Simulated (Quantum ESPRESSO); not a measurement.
# Simulated XPS, UPS and emission spectra of KZnF3, part 5 of 21

Wanted: projected DOS of KZnF3, weighted into photoemission and X-ray emission spectra, at several levels of theory.

Quantum ESPRESSO 7.5; DFT, PBE, plane waves, ultrasoft GBRV pseudopotentials, scalar-relativistic (the session's first sound run).

So far, pressure (GPa): step 2 (the base run: self-consistent run) 3.95.

## (6) With LDA: self-consistent run

This step: DFT, LDA, plane waves, ultrasoft GBRV pseudopotentials, scalar-relativistic (Quantum ESPRESSO 7.5).

The run is repeated with LDA on the same cell, to see how much the levels hang on the functional.

scf.in

```
&control
  calculation = 'scf'
  prefix = 'pes'
  outdir = './tmp'
  pseudo_dir = './pp'
  tprnfor = .true.
  tstress = .true.
/
&system
  ibrav = 0
  nat = 5
  ntyp = 3
  ecutwfc = 40.0
  ecutrho = 200.0
  occupations = 'smearing'
  nbnd = 39
  smearing = 'fd'
  degauss = 0.00147
/
&electrons
  conv_thr = 3e-08
  mixing_beta = 0.5
  electron_maxstep = 120
/
ATOMIC_SPECIES
Zn 65.3800 zn_lda_v1.uspp.F.UPF
K 39.0983 k_lda_v1.4.uspp.F.UPF
F 18.9984 f_lda_v1.4.uspp.F.UPF
CELL_PARAMETERS angstrom
 4.050000000 0.000000000 0.000000000
 0.000000000 4.050000000 0.000000000
 0.000000000 0.000000000 4.050000000
ATOMIC_POSITIONS crystal
Zn 0.500000000 0.500000000 0.500000000
K 0.000000000 0.000000000 0.000000000
F 0.500000000 0.000000000 0.500000000
F 0.000000000 0.500000000 0.500000000
F 0.500000000 0.500000000 0.000000000
K_POINTS automatic
6 6 6 0 0 0
```

Command:

```bash
OMP_NUM_THREADS=1 mpirun -n 4 pw.x -nk 4 -in scf.in > scf.out
```

The log of the run:

```text
[banner, memory and clock lines left out]
Program PWSCF v.7.5 starts

          URL

     Message from routine setup:
     using ibrav=0 with symmetry is DISCOURAGED, use correct ibrav instead

     G-vector sticks info

     bravais-lattice index     =            0
     lattice parameter (alat)  =       7.6534  a.u.
     unit-cell volume          =     448.2927 (a.u.)^3
     number of atoms/cell      =            5
     number of atomic types    =            3
     number of electrons       =        50.00
     number of Kohn-Sham states=           39
     kinetic-energy cutoff     =      40.0000  Ry
     charge density cutoff     =     200.0000  Ry
     scf convergence threshold =      3.0E-08
     mixing beta               =       0.5000
     number of iterations used =            8  plain     mixing
     Exchange-correlation=  SLA  PZ   NOGX NOGC
                           (   1   1   0   0   0   0   0)

     celldm(1)=   7.653391  celldm(2)=   0.000000  celldm(3)=   0.000000
     celldm(4)=   0.000000  celldm(5)=   0.000000  celldm(6)=   0.000000

     crystal axes: (cart. coord. in units of alat)
               a(1) = (   1.000000   0.000000   0.000000 )
               a(2) = (   0.000000   1.000000   0.000000 )
               a(3) = (   0.000000   0.000000   1.000000 )

     reciprocal axes: (cart. coord. in units 2 pi/alat)
               b(1) = (  1.000000  0.000000  0.000000 )
               b(2) = (  0.000000  1.000000  0.000000 )
               b(3) = (  0.000000  0.000000  1.000000 )

     PseudoPot. # 1 for Zn read from file:
     ./pp/zn_lda_v1.uspp.F.UPF
     Pseudo is Ultrasoft, Zval = 20.0
     Generated by new atomic code, or converted to UPF format
     Using radial grid of  943 points,  6 beta functions with:
                l(1) =   0
                l(2) =   0
                l(3) =   1
                l(4) =   1
                l(5) =   2
                l(6) =   2
     Q(r) pseudized with  8 coefficients,  rinner =    1.100   1.100   1.100
                                                       1.100   1.100

     PseudoPot. # 2 for K  read from file:
     ./pp/k_lda_v1.4.uspp.F.UPF
     Pseudo is Ultrasoft + core correction, Zval =  9.0
     Generated by new atomic code, or converted to UPF format
     Using radial grid of  841 points,  6 beta functions with:
                l(1) =   0
                l(2) =   0
                l(3) =   1
                l(4) =   1
                l(5) =   2
                l(6) =   2
     Q(r) pseudized with  6 coefficients,  rinner =    1.500   1.500   1.500
                                                       1.500   1.500

     PseudoPot. # 3 for F  read from file:
     ./pp/f_lda_v1.4.uspp.F.UPF
     Pseudo is Ultrasoft, Zval =  7.0
     Generated by new atomic code, or converted to UPF format
     Using radial grid of  799 points,  4 beta functions with:
                l(1) =   0
                l(2) =   0
                l(3) =   1
                l(4) =   1
     Q(r) pseudized with  8 coefficients,  rinner =    0.950   0.950   0.950

     atomic species   valence    mass     pseudopotential
     Zn               20.00    65.38000     Zn( 1.00)
     K                 9.00    39.09830     K ( 1.00)
     F                 7.00    18.99840     F ( 1.00)

     48 Sym. Ops., with inversion, found

   Cartesian axes

     site n.     atom                  positions (alat units)
         1        Zn     tau(   1) = (   0.5000000   0.5000000   0.5000000  )
         2        K      tau(   2) = (   0.0000000   0.0000000   0.0000000  )
         3        F      tau(   3) = (   0.5000000   0.0000000   0.5000000  )
         4        F      tau(   4) = (   0.0000000   0.5000000   0.5000000  )
         5        F      tau(   5) = (   0.5000000   0.5000000   0.0000000  )

     number of k points=    20  Fermi-Dirac smearing, width (Ry)=  0.0015
                       cart. coord. in units 2pi/alat
        k(    1) = (   0.0000000   0.0000000   0.0000000), wk =   0.0092593
        k(    2) = (   0.0000000   0.0000000   0.1666667), wk =   0.0555556
        k(    3) = (   0.0000000   0.0000000   0.3333333), wk =   0.0555556
        k(    4) = (   0.0000000   0.0000000  -0.5000000), wk =   0.0277778
        k(    5) = (   0.0000000   0.1666667   0.1666667), wk =   0.1111111
        k(    6) = (   0.0000000   0.1666667   0.3333333), wk =   0.2222222
        k(    7) = (   0.0000000   0.1666667  -0.5000000), wk =   0.1111111
        k(    8) = (   0.0000000   0.3333333   0.3333333), wk =   0.1111111
        k(    9) = (   0.0000000   0.3333333  -0.5000000), wk =   0.1111111
        k(   10) = (   0.0000000  -0.5000000  -0.5000000), wk =   0.0277778
        k(   11) = (   0.1666667   0.1666667   0.1666667), wk =   0.0740741
        k(   12) = (   0.1666667   0.1666667   0.3333333), wk =   0.2222222
        k(   13) = (   0.1666667   0.1666667  -0.5000000), wk =   0.1111111
        k(   14) = (   0.1666667   0.3333333   0.3333333), wk =   0.2222222
        k(   15) = (   0.1666667   0.3333333  -0.5000000), wk =   0.2222222
        k(   16) = (   0.1666667  -0.5000000  -0.5000000), wk =   0.0555556
        k(   17) = (   0.3333333   0.3333333   0.3333333), wk =   0.0740741
        k(   18) = (   0.3333333   0.3333333  -0.5000000), wk =   0.1111111
        k(   19) = (   0.3333333  -0.5000000  -0.5000000), wk =   0.0555556
        k(   20) = (  -0.5000000  -0.5000000  -0.5000000), wk =   0.0092593

     Dense  grid:    21367 G-vectors     FFT dimensions: (  36,  36,  36)

     Smooth grid:    15419 G-vectors     FFT dimensions: (  32,  32,  32)

     Initial potential from superposition of free atoms

     starting charge      49.4971, renormalised to      50.0000
     Starting wfcs are   33 randomized atomic wfcs +    6 random wfcs

     per-process dynamical memory:    35.5 Mb

     Self-consistent Calculation

     iteration #  1     ecut=    40.00 Ry     beta= 0.50
     Davidson diagonalization with overlap
     ethr =  1.00E-02,  avg # of iterations =  6.8

     total energy              =    -664.06675615 Ry
     estimated scf accuracy    <       0.71346970 Ry

     iteration #  2     ecut=    40.00 Ry     beta= 0.50
     Davidson diagonalization with overlap
     ethr =  1.43E-03,  avg # of iterations =  2.6

     total energy              =    -664.30007616 Ry
     estimated scf accuracy    <       0.29571796 Ry

     iteration #  3     ecut=    40.00 Ry     beta= 0.50
     Davidson diagonalization with overlap
     ethr =  5.91E-04,  avg # of iterations =  2.0

     total energy              =    -664.34485093 Ry
     estimated scf accuracy    <       0.00806374 Ry

     iteration #  4     ecut=    40.00 Ry     beta= 0.50
     Davidson diagonalization with overlap
     ethr =  1.61E-05,  avg # of iterations =  6.7

     total energy              =    -664.34655541 Ry
     estimated scf accuracy    <       0.00212666 Ry

     iteration #  5     ecut=    40.00 Ry     beta= 0.50
     Davidson diagonalization with overlap
     ethr =  4.25E-06,  avg # of iterations =  2.0

     total energy              =    -664.34655927 Ry
     estimated scf accuracy    <       0.00032244 Ry

     iteration #  6     ecut=    40.00 Ry     beta= 0.50
     Davidson diagonalization with overlap
     ethr =  6.45E-07,  avg # of iterations =  2.3

     total energy              =    -664.34666641 Ry
     estimated scf accuracy    <       0.00006825 Ry

     iteration #  7     ecut=    40.00 Ry     beta= 0.50
     Davidson diagonalization with overlap
     ethr =  1.37E-07,  avg # of iterations =  2.0

     total energy              =    -664.34668103 Ry
     estimated scf accuracy    <       0.00000013 Ry

     iteration #  8     ecut=    40.00 Ry     beta= 0.50
     Davidson diagonalization with overlap
     ethr =  2.57E-10,  avg # of iterations =  4.3

     total energy              =    -664.34668117 Ry
     estimated scf accuracy    <       0.00000004 Ry

     iteration #  9     ecut=    40.00 Ry     beta= 0.50
     Davidson diagonalization with overlap
     ethr =  7.40E-11,  avg # of iterations =  2.2

     End of self-consistent calculation

          k = 0.0000 0.0000 0.0000 (  1935 PWs)   bands (ev):

  -117.1874 -71.8624 -71.8624 -71.8624 -22.2233 -16.8366 -16.1664 -16.1664
    -5.9107  -5.9107  -5.9107   0.1813   0.1813   0.1813   0.8074   0.8074
     0.8074   1.1474   1.1474   2.3275   2.3275   2.3275   2.5394   2.5394
     2.5394   7.9308  12.8423  12.8423  13.3991  15.2777  15.2777  15.2777
    18.1892  18.1892  18.1892  23.4159  23.4159  23.4159  24.2635

          k = 0.0000 0.0000 0.1667 (  1903 PWs)   bands (ev):

  -117.1874 -71.8625 -71.8624 -71.8624 -22.2171 -16.8026 -16.1986 -16.1645
    -5.9081  -5.8972  -5.8972  -0.3529   0.1916   0.1916   0.7243   0.7243
     0.8086   1.1476   1.4692   2.2682   2.3570   2.3570   2.4907   2.5521
     2.5521   8.4806  13.0279  13.0748  13.7022  15.2874  15.2874  15.3546
    17.9856  18.4015  18.4015  22.4576  22.4576  22.8322  23.0220

          k = 0.0000 0.0000 0.3333 (  1924 PWs)   bands (ev):

  -117.1874 -71.8625 -71.8624 -71.8624 -22.2045 -16.7223 -16.2754 -16.1606
    -5.9049  -5.8716  -5.8716  -1.0012   0.2367   0.2367   0.5429   0.5429
     0.8108   1.1480   1.5432   2.1532   2.3669   2.3669   2.5850   2.6172
     2.6172   9.7712  12.8935  13.5667  14.8623  15.2993  15.2993  15.5223
    17.5895  19.0069  19.0069  20.9807  21.1021  21.1021  21.9112

          k = 0.0000 0.0000-0.5000 (  1936 PWs)   bands (ev):

  -117.1874 -71.8626 -71.8624 -71.8624 -22.1982 -16.6703 -16.3254 -16.1587
    -5.9033  -5.8587  -5.8587  -1.2525   0.3109   0.3109   0.4039   0.4039
     0.8119   1.1481   1.4790   2.0974   2.3588   2.3588   2.6598   2.6598
     2.6772  10.7431  12.3930  13.8297  15.3018  15.3018  15.6151  16.2549
    16.8157  19.8611  19.8611  20.0006  20.0006  20.0598  21.5149

          k = 0.0000 0.1667 0.1667 (  1909 PWs)   bands (ev):

[...]
17.5731  18.5626  18.8008  21.2405  21.4054  22.7560  23.6573

          k = 0.0000 0.1667 0.3333 (  1915 PWs)   bands (ev):

[...]
17.1605  18.8922  19.1291  19.9325  20.2985  21.4527  23.1612

          k = 0.0000 0.1667-0.5000 (  1920 PWs)   bands (ev):

[...]
16.7858  18.3335  18.9986  19.5923  20.0826  21.2003  22.6770

          k = 0.0000 0.3333 0.3333 (  1915 PWs)   bands (ev):

[...]
16.6622  18.2440  18.2628  19.6628  20.3547  20.4910  23.8667

          k = 0.0000 0.3333-0.5000 (  1912 PWs)   bands (ev):

[...]
16.7720  17.1755  17.9008  19.1249  20.2423  20.6203  24.0295

          k = 0.0000-0.5000-0.5000 (  1924 PWs)   bands (ev):

[...]
16.8573  17.0631  17.4435  19.0524  19.0524  20.9730  24.5492

          k = 0.1667 0.1667 0.1667 (  1905 PWs)   bands (ev):

[...]
17.8936  17.8936  19.3026  19.9305  22.1159  22.1160  23.4763

          k = 0.1667 0.1667 0.3333 (  1912 PWs)   bands (ev):

[...]
17.2396  18.6165  18.6608  19.3855  20.8543  21.3772  23.1867

          k = 0.1667 0.1667-0.5000 (  1918 PWs)   bands (ev):

[...]
16.8122  17.9863  18.5429  19.5575  19.7851  21.5869  22.9032

          k = 0.1667 0.3333 0.3333 (  1920 PWs)   bands (ev):

[...]
17.1335  17.4878  18.7051  19.1835  20.3088  20.6529  23.5647

          k = 0.1667 0.3333-0.5000 (  1910 PWs)   bands (ev):

[...]
16.8834  17.2725  18.1248  19.1275  19.6665  20.6651  23.7435

          k = 0.1667-0.5000-0.5000 (  1932 PWs)   bands (ev):

[...]
16.7525  17.0092  17.8365  19.0540  19.0540  20.3345  24.1457

          k = 0.3333 0.3333 0.3333 (  1926 PWs)   bands (ev):

[...]
17.1550  17.9568  17.9568  19.4634  19.6758  19.6758  23.9185

          k = 0.3333 0.3333-0.5000 (  1902 PWs)   bands (ev):

[...]
16.8058  17.6181  18.4551  18.8156  18.8243  19.7851  24.2086

          k = 0.3333-0.5000-0.5000 (  1920 PWs)   bands (ev):

  -117.1874 -71.8626 -71.8626 -71.8625 -22.1712 -16.3451 -16.3289 -16.3289
    -6.0631  -6.0631  -6.0235  -1.8503  -1.0226  -0.8615  -0.0962   0.0375
     0.0375   2.3855   2.3941   2.3941   2.7883   2.7883   2.9156   3.8731
     4.3243  12.4634  12.8793  12.8793  14.6986  15.4954  16.5668  16.9042
    17.0285  17.0285  18.3127  18.7984  18.7984  18.8525  24.8374

          k =-0.5000-0.5000-0.5000 (  1904 PWs)   bands (ev):

  -117.1874 -71.8626 -71.8626 -71.8626 -22.1681 -16.3243 -16.3243 -16.3243
    -6.0897  -6.0897  -6.0897  -2.0105  -1.0214  -1.0214  -0.0392  -0.0392
    -0.0392   2.4383   2.4383   2.4383   2.9203   2.9203   2.9203   4.3250
     4.3250  12.5758  12.5758  12.5758  14.3824  16.2340  16.8528  16.8528
    17.4724  17.4724  17.4724  18.4813  18.4813  18.4813  26.1717

     the Fermi energy is     6.1556 ev

!    total energy              =    -664.34668117 Ry
     estimated scf accuracy    <       0.00000003 Ry
     smearing contrib. (-TS)   =       0.00000000 Ry
     internal energy E=F+TS    =    -664.34668117 Ry

     The total energy is F=E-TS. E is the sum of the following terms:
     one-electron contribution =    -551.10454533 Ry
     hartree contribution      =     297.09238892 Ry
     xc contribution           =     -78.12133499 Ry
     ewald contribution        =    -332.21318977 Ry

     convergence has been achieved in   9 iterations

     Forces acting on atoms (cartesian axes, Ry/au):

     atom    1 type  1   force =     0.00000000    0.00000000    0.00000000
     atom    2 type  2   force =     0.00000000    0.00000000    0.00000000
     atom    3 type  3   force =     0.00000000    0.00000000    0.00000000
     atom    4 type  3   force =     0.00000000    0.00000000    0.00000000
     atom    5 type  3   force =     0.00000000    0.00000000    0.00000000

     Total force =     0.000000     Total SCF correction =     0.000000

     Computing stress (Cartesian axis) and pressure

          total   stress  (Ry/bohr**3)                   (kbar)     P=      -53.06
  -0.00036070   0.00000000   0.00000000          -53.06        0.00        0.00
   0.00000000  -0.00036070   0.00000000            0.00      -53.06        0.00
   0.00000000   0.00000000  -0.00036070            0.00        0.00      -53.06

     XML data file, charge density, pseudopotentials, collected wavefunctions

                                        0.00s GPU  (     213 calls)
```

Run time: 6.8 s. Hardware: 4 MPI ranks of Arm Neoverse V1, shared host; 27 s of CPU time.

Numbers from this step:

* free energy: -9038.8971 eV
* Fermi energy: 6.156 eV
* pressure: -5.306 GPa
* gap on the k-mesh: 3.606 eV

For the pressure, step 2 gave 3.95 GPa; this run, with LDA ultrasoft GBRV and potentials gbrv-LDA-1.5, gives -5.31 GPa.

(Part 5 of 21 ends here.)

[Logs are printed without paths, hosts, clocks, repeated set-up lines and the standing remarks that a program may print on its own settings, such as how far it seeks lower states.]

[Hosts, paths, dates, database ids (printed as entryN), source tags and the programs' standing remarks are cut or masked in the printed files.]

[Maps of the electrostatic potential energy from the unnamed code leave out the sawtooth potential of an applied field or a dipole correction, so their vacuum need not be flat; work functions include it.]

[Peak lists hold at most the 14 tallest peaks of each spectrum; further lines can be left out.]
